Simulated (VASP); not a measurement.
# AlP3 (P6_3/mcm) in VASP: notebook, part 2 of 2

VASP 6.6.1. Earlier steps stand in the parts before.

### 3 Relaxation of cell and atoms, PBE

This run uses another cell than the first one, of 16.59 Å³/atom, 0.990 times its volume.

Contents of INCAR:

```
PREC = Accurate
ENCUT = 600
EDIFF = 1E-6
ISMEAR = 0
SIGMA = 0.1
LREAL = False
LASPH = True
NELM = 100
ALGO = Normal
ISIF = 3
LWAVE = False
LCHARG = False
GGA = PE
IBRION = 2
NSW = 90
EDIFFG = -0.04
```

Contents of KPOINTS:

```
regular mesh
0
Gamma
  6 6 4
```

Contents of POSCAR:

```
AlP3
1.0
    4.6074996682      0.0000000000      0.0000000000
   -2.3037498341      3.9902117606      0.0000000000
    0.0000000000      0.0000000000      7.2172030015
Al P
2 6
Direct
    0.0000000000      0.0000000000      0.0000000000
    0.0000000000      0.0000000000      0.5000000000
    0.3818735990      0.0000000000      0.2500000000
    0.3818735990      0.3818735990      0.7500000000
    0.0000000000      0.3818735990      0.2500000000
    0.6181264010      0.0000000000      0.7500000000
    0.6181264010      0.6181264010      0.2500000000
    0.0000000000      0.6181264010      0.7500000000
```

Potentials or basis: VASP PAW PBE potentials, release 64 (Al, P).

Launch:

```bash
$ cat potpaw_PBE.64/Al/POTCAR potpaw_PBE.64/P/POTCAR > POTCAR
$ mpirun -np 1 vasp_std > vasp.out
```

OUTCAR:

```text
PREC = Accurate
   ENCUT = 600
   EDIFF = 1E-6
   ISMEAR = 0
   LREAL = False
   LASPH = True
   NELM = 100
   ISIF = 3
   GGA = PE
   IBRION = 2
   NSW = 90
   EDIFFG = -0.04

 ion  position               nearest neighbor table
   1  0.000  0.000  0.000-   3 2.52   6 2.52   5 2.52   4 2.52   7 2.52   8 2.52
   2  0.000  0.000  0.500-   3 2.52   6 2.52   5 2.52   4 2.52   7 2.52   8 2.52
   3  0.382  0.000  0.250-   7 2.49   5 2.49   7 2.49   5 2.49   1 2.52   2 2.52
   4  0.382  0.382  0.750-   8 2.49   8 2.49   6 2.49   6 2.49   1 2.52   2 2.52
   5  0.000  0.382  0.250-   7 2.49   7 2.49   3 2.49   3 2.49   1 2.52   2 2.52
   6  0.618  0.000  0.750-   4 2.49   8 2.49   4 2.49   8 2.49   2 2.52   1 2.52
   7  0.618  0.618  0.250-   5 2.49   5 2.49   3 2.49   3 2.49   1 2.52   2 2.52
   8  0.000  0.618  0.750-   4 2.49   4 2.49   6 2.49   6 2.49   2 2.52   1 2.52

  LATTYP: Found a hexagonal cell.
 ALAT       =     4.6074996682
 C/A-ratio  =     1.5664033687

  Lattice vectors:

 A1 = (   4.6074996682,   0.0000000000,   0.0000000000)
 A2 = (  -2.3037498341,   3.9902117606,   0.0000000000)
 A3 = (   0.0000000000,   0.0000000000,   7.2172030015)

Analysis of symmetry for initial positions (statically):
=====================================================================
 Subroutine PRICEL returns:
 Original cell was already a primitive cell.

 Routine SETGRP: Setting up the symmetry group for a
 hexagonal supercell.

 Subroutine GETGRP returns: Found 24 space group operations
 (whereof 12 operations were pure point group operations)
 out of a pool of 24 trial point group operations.

The static configuration has the point symmetry D_3d.
 The point group associated with its full space group is D_6h.

Analysis of symmetry for dynamics (positions and initial velocities):
=====================================================================
 Subroutine PRICEL returns:
 Original cell was already a primitive cell.

 Routine SETGRP: Setting up the symmetry group for a
 hexagonal supercell.

[... 124 lines left out ...]
   NELECT =      36.0000    total number of electrons
   NUPDOWN=      -1.0000    fix difference up-down
   EMIN   =  10.00;   EMAX   =-10.00  energy-range for DOS
   EFERMI =   0.00;   METHOD = LEGACY
   ISMEAR =     0;   SIGMA  =   0.10  broadening in eV -4-tet -1-fermi 0-gaus
   EFERMI_NEDOS =   21; number of points for ismear=-14 and -15
   IALGO  =     38    algorithm
   IMIX   =      4    mixing-type and parameters
     AMIX     =   0.40;   BMIX     =  1.00
     AMIX_MAG =   1.60;   BMIX_MAG =  1.00
  volume/ion in A,a.u.               =      16.59       111.93
  Fermi-wavevector in a.u.,A,eV,Ry     =   1.059820  2.002770 15.282326  1.123219
  Thomas-Fermi vector in A             =   2.195179
   LORBIT       =      0    0 simple, 1 ext, 2 COOP (PROOUT), +10 PAW based schemes
   GGA     = PE    functional components
   LHFCALC =     F    Hartree Fock is set to
   AEXX    =    0.0000 exact exchange contribution
   IVDW    =     0    specifies the selected vdW correction
   LEPSILON=     F    determine dielectric tensor
   LRPA    =     F    only Hartree local field effects (RPA)
 conjugate gradient relaxation of ions
 non-spin polarized calculation
 Gauss-broadening in eV      SIGMA  =   0.10
  energy-cutoff  :      600.00
  volume of cell :      132.69
 maximum number of plane-waves:      4448
 NGX is ok and might be reduce to    40
   NGX = 19   NGY = 19   NGZ = 29

--------------------------------------- Ionic step        1  -------------------------------------------

 number of electron      36.0000002 magnetization

 Free energy of the ion-electron system (eV)
  ---------------------------------------------------
  ext. energy  EPLUGINS =         0.00000000
  ---------------------------------------------------
  free energy    TOTEN  =       -38.24330998 eV

  energy without entropy =      -38.20919475  energy(sigma->0) =      -38.22625236

------------------------ aborting loop because EDIFF is reached ----------------------------------------

  FORCE on cell =-STRESS in cart. coord.  units (eV):
  Direction    XX          YY          ZZ          XY          YZ          ZX
  --------------------------------------------------------------------------------------
  -------------------------------------------------------------------------------------
  Total        1.9834142      1.9834142     -1.1998537     -0.0000000      0.0000000     -0.0000000
  in kB       23.9493552     23.9493552    -14.4880086     -0.0000000      0.0000000     -0.0000000
  external PRESSURE =      11.1369006 kB  Pullay stress =       0.0000000 kB
[... 113 lines left out ...]
--------------------------------------- Ionic step        4  -------------------------------------------

 number of electron      35.9999998 magnetization

 Free energy of the ion-electron system (eV)
  ---------------------------------------------------
  ext. energy  EPLUGINS =         0.00000000
  ---------------------------------------------------
  free energy    TOTEN  =       -38.27249209 eV

  energy without entropy =      -38.23973550  energy(sigma->0) =      -38.25611380

 E-fermi :   7.1299     XC(G=0): -10.4095

 val. band max:        7.1025601934   @ k =   0.1667   0.1667   0.2500
 cond. band min:       7.1557003979   @ k =   0.1667  -0.0000   0.2500
 fundamental gap:      0.0531402046
 Fermi energy:         7.1298739550

 k-point     1 :       0.0000    0.0000    0.0000
  band No.  band energies     occupation
      1      -7.3036      2.00000
      2      -6.5040      2.00000
      3      -0.2696      2.00000
      4      -0.0222      2.00000
      5      -0.0222      2.00000
      6       0.0370      2.00000
[... 570 lines left out ...]
  FREE ENERGIE OF THE ION-ELECTRON SYSTEM (eV)
  ---------------------------------------------------
  free  energy   TOTEN  =       -38.2724920862 eV

  energy  without entropy=      -38.2397355039  energy(sigma->0) =      -38.25611380

 reached required accuracy - stopping structural energy minimisation
```

It took 2 min on 1 thread of Intel Xeon Platinum 8488C (Sapphire Rapids), shared host; peak memory 0.32 GiB.

Results:

```yaml
Free_energy: -38.2725 eV
Relaxed_volume: 16.75 Å³/atom
Relaxed_cell: a = 4.656 Å, b = 4.656 Å, c = 7.137 Å, α = 90.00°, β = 90.00°, γ = 120.00°
Space_group_after_relaxing_to_0.05_Å: P6_3/mcm (No. 193)
Energy_gained_by_relaxing: 3.6 meV/atom
Ionic_steps: 4
Pressure_after_relaxing: 0.0 GPa
Band_gap_on_the_k_mesh: none (metal or under the smearing width)
```

Forces on the atoms (eV/Å):
```
Al   0.000  0.000  0.000
Al   0.000  0.000  0.000
P   -0.003  0.000  0.000
P   -0.001 -0.003  0.000
P    0.001 -0.003  0.000
P    0.003  0.000  0.000
P    0.001  0.003  0.000
P   -0.001  0.003  0.000
```

The path:
| step | energy change (eV) | largest force (eV/Å) | pressure (GPa) | volume (Å³) |
| --- | --- | --- | --- | --- |
| 1 | 0.0000 | 0.1076 | 1.11 | 132.69 |
| 2 | -0.0274 | 0.0347 | -0.53 | 134.90 |
| 3 | -0.0275 | 0.0386 | -0.45 | 134.78 |
| 4 | -0.0292 | 0.0030 | 0.05 | 134.01 |

Final structure:
```
Al P
1.0
     4.65627    0.00000    0.00000
    -2.32813    4.03245    0.00000
     0.00000    0.00000    7.13732
Al P
2 6
Direct
  0.00000 0.00000 0.00000
  0.00000 0.00000 0.50000
  0.38034 0.00000 0.25000
  0.38034 0.38034 0.75000
  0.00000 0.38034 0.25000
  0.61966 0.00000 0.75000
  0.61966 0.61966 0.25000
  0.00000 0.61966 0.75000
```

### 4 Single point, PBE

This run uses another cell than the first one, of 18.36 Å³/atom, 1.096 times its volume.

Contents of INCAR:

```
SYSTEM = AlP3
  ALGO = Fast
  EDIFF = 1E-6
  ENCUT = 520
  GGA = PE
  ISIF = 2
  ISMEAR = 0
  LASPH = .True.
  LCHARG = .False.
  LREAL = .False.
  LWAVE = .False.
  NBANDS = 28
  NELM = 100
  PREC = Accurate
  SIGMA = 0.1
```

Contents of KPOINTS:

```
k-points
0
Gamma
  9 9 9
  0 0 0
```

Contents of POSCAR:

```
AlP3
1.0
    2.4558570268      1.4178897155      7.0297039929
   -2.4558570268      1.4178897155      7.0297039929
    0.0000000000     -2.8357794310      7.0297039929
Al P
2 6
Direct
    0.0000000000      0.0000000000      0.0000000000
    0.5000000000      0.5000000000      0.5000000000
    0.5106399292      0.9893600708      0.2500000000
    0.2500000000      0.5106399292      0.9893600708
    0.9893600708      0.2500000000      0.5106399292
    0.4893600708      0.0106399292      0.7500000000
    0.7500000000      0.4893600708      0.0106399292
    0.0106399292      0.7500000000      0.4893600708
```

Potentials or basis: VASP PAW PBE potentials, release 64 (Al, P).

Launch:

```bash
$ cat potpaw_PBE.64/Al/POTCAR potpaw_PBE.64/P/POTCAR > POTCAR
$ mpirun -np 1 vasp_std > vasp.out
```

OUTCAR:

```text
SYSTEM = AlP3
   EDIFF = 1E-6
   ENCUT = 520
   GGA = PE
   ISIF = 2
   ISMEAR = 0
   LASPH = .True.
   LREAL = .False.
   NELM = 100
   PREC = Accurate

 ion  position               nearest neighbor table
   1  0.000  0.000  0.000-   5 2.55   8 2.55   6 2.55   3 2.55   7 2.55   4 2.55
   2  0.500  0.500  0.500-   4 2.55   7 2.55   6 2.55   3 2.55   5 2.55   8 2.55
   3  0.511  0.989  0.250-   4 2.22   5 2.22   2 2.55   1 2.55
   4  0.250  0.511  0.989-   5 2.22   3 2.22   2 2.55   1 2.55
   5  0.989  0.250  0.511-   4 2.22   3 2.22   1 2.55   2 2.55
   6  0.489  0.011  0.750-   8 2.22   7 2.22   2 2.55   1 2.55
   7  0.750  0.489  0.011-   8 2.22   6 2.22   2 2.55   1 2.55
   8  0.011  0.750  0.489-   7 2.22   6 2.22   1 2.55   2 2.55

  LATTYP: Found a trigonal (rhomboedric) cell.
 ALAT       =     7.5801308174
 COS(alpha) =     0.7900660130

  Lattice vectors:

 A1 = (   2.4558570268,   1.4178897155,   7.0297039929)
 A2 = (  -2.4558570268,   1.4178897155,   7.0297039929)
 A3 = (   0.0000000000,  -2.8357794310,   7.0297039929)

Analysis of symmetry for initial positions (statically):
=====================================================================
 Subroutine PRICEL returns:
 Original cell was already a primitive cell.

 Routine SETGRP: Setting up the symmetry group for a
 trigonal (rhombohedral) supercell.

 Subroutine GETGRP returns: Found 12 space group operations
 (whereof  6 operations were pure point group operations)
 out of a pool of 12 trial point group operations.

The static configuration has the point symmetry S_6 .
 The point group associated with its full space group is D_3d.

Analysis of symmetry for dynamics (positions and initial velocities):
=====================================================================
 Subroutine PRICEL returns:
 Original cell was already a primitive cell.

 Routine SETGRP: Setting up the symmetry group for a
 trigonal (rhombohedral) supercell.

[... 142 lines left out ...]
   GGA     = PE    functional components
   LHFCALC =     F    Hartree Fock is set to
   AEXX    =    0.0000 exact exchange contribution
   IVDW    =     0    specifies the selected vdW correction
   LEPSILON=     F    determine dielectric tensor
   LRPA    =     F    only Hartree local field effects (RPA)
 non-spin polarized calculation
 RMM-DIIS sequential band-by-band and
 Gauss-broadening in eV      SIGMA  =   0.10
  energy-cutoff  :      520.00
  volume of cell :      146.87
 maximum number of plane-waves:      3974
   NGX = 29   NGY = 29   NGZ = 29

 number of electron      35.9999997 magnetization

 Free energy of the ion-electron system (eV)
  ---------------------------------------------------
  ext. energy  EPLUGINS =         0.00000000
  ---------------------------------------------------
  free energy    TOTEN  =       -39.11710667 eV

  energy without entropy =      -39.10055416  energy(sigma->0) =      -39.10883042

 E-fermi :   6.1277     XC(G=0):  -9.9388

 val. band max:        6.1273450295   @ k =   0.4444   0.3333   0.2222
 cond. band min:       6.1305529661   @ k =  -0.3333   0.3333   0.3333
 fundamental gap:      0.0032079367
 Fermi energy:         6.1277013327

 k-point     1 :       0.0000    0.0000    0.0000
  band No.  band energies     occupation
      1      -8.2956      2.00000
      2      -7.6548      2.00000
      3      -1.5660      2.00000
      4      -1.5660      2.00000
      5      -1.4910      2.00000
      6      -1.4910      2.00000
[... 733 lines left out ...]
     27      11.3413      0.00000
     28      12.0289      0.00000

 [... further k-points ...]

------------------------ aborting loop because EDIFF is reached ----------------------------------------

  FORCE on cell =-STRESS in cart. coord.  units (eV):
  Direction    XX          YY          ZZ          XY          YZ          ZX
  --------------------------------------------------------------------------------------
  -------------------------------------------------------------------------------------
  Total       -0.2765053     -0.2765053     -0.0452289      0.0000000     -0.0000000     -0.0000000
  in kB       -3.0163400     -3.0163400     -0.4933931      0.0000000     -0.0000000     -0.0000000
  external PRESSURE =      -2.1753577 kB  Pullay stress =       0.0000000 kB

 VOLUME and BASIS-vectors are now :
 -----------------------------------------------------------------------------
  energy-cutoff  :      520.00
  volume of cell :      146.87
      direct lattice vectors                 reciprocal lattice vectors
     2.455857027  1.417889716  7.029703993     0.203594914  0.117545578  0.047417833
    -2.455857027  1.417889716  7.029703993    -0.203594914  0.117545578  0.047417833
     0.000000000 -2.835779431  7.029703993     0.000000000 -0.235091157  0.047417833

 POSITION                                       TOTAL-FORCE (eV/Angst)
 -----------------------------------------------------------------------------------
      0.00000      0.00000      0.00000         0.000000     -0.000000     -0.000000
      0.00000      0.00000     10.54456         0.000000     -0.000000     -0.000000
     -1.17567      1.41789     12.30198        -0.070568     -0.000000      0.000000
     -0.64009     -1.72710     12.30198         0.035284     -0.061114     -0.000000
      1.81576      0.30921     12.30198         0.035284      0.061114     -0.000000
      1.17567     -1.41789      8.78713         0.070568     -0.000000      0.000000
      0.64009      1.72710      8.78713        -0.035284      0.061114     -0.000000
     -1.81576     -0.30921      8.78713        -0.035284     -0.061114     -0.000000
 -----------------------------------------------------------------------------------
    total drift:                               -0.000000      0.000000      0.000000

  FREE ENERGIE OF THE ION-ELECTRON SYSTEM (eV)
  ---------------------------------------------------
  free  energy   TOTEN  =       -39.1171066741 eV

  energy  without entropy=      -39.1005541635  energy(sigma->0) =      -39.10883042
```

Wall time 8.8 min (1 thread of Intel Xeon Platinum 8488C (Sapphire Rapids), shared host); peak memory 0.55 GiB.

What came out:

- Free energy: -39.1171 eV
- Pressure: -0.2 GPa
- Largest force: 0.071 eV/Å
- Band gap on the k mesh: none (metal or under the smearing width)

Forces in eV/Å, atoms in the order of the input:
```
Al   0.000  0.000  0.000
Al   0.000  0.000  0.000
P   -0.071  0.000  0.000
P    0.035 -0.061  0.000
P    0.035  0.061  0.000
P    0.071  0.000  0.000
P   -0.035  0.061  0.000
P   -0.035 -0.061  0.000
```

### 5 The runs side by side

```tsv
task	cell	k mesh	cutoff (eV)	gap on the mesh (eV)	pressure (GPa)	largest force (eV/Å)
single point	P6_3/mcm, 16.75 Å³/atom	6 × 6 × 4	520	none	0.0	0.01
relaxation of cell and atoms	relaxed	6 × 6 × 4	600	none	0.0	-
single point	R-3c, 18.36 Å³/atom	9 × 9 × 9	520	none	-0.2	0.07
```

Alike in all rows: level PBE; potentials or basis VASP PAW PBE potentials, release 64 (Al, P); no spin polarisation; smearing gaussian 0.1 eV.

Absolute energies hang on the potentials; compare differences alone.
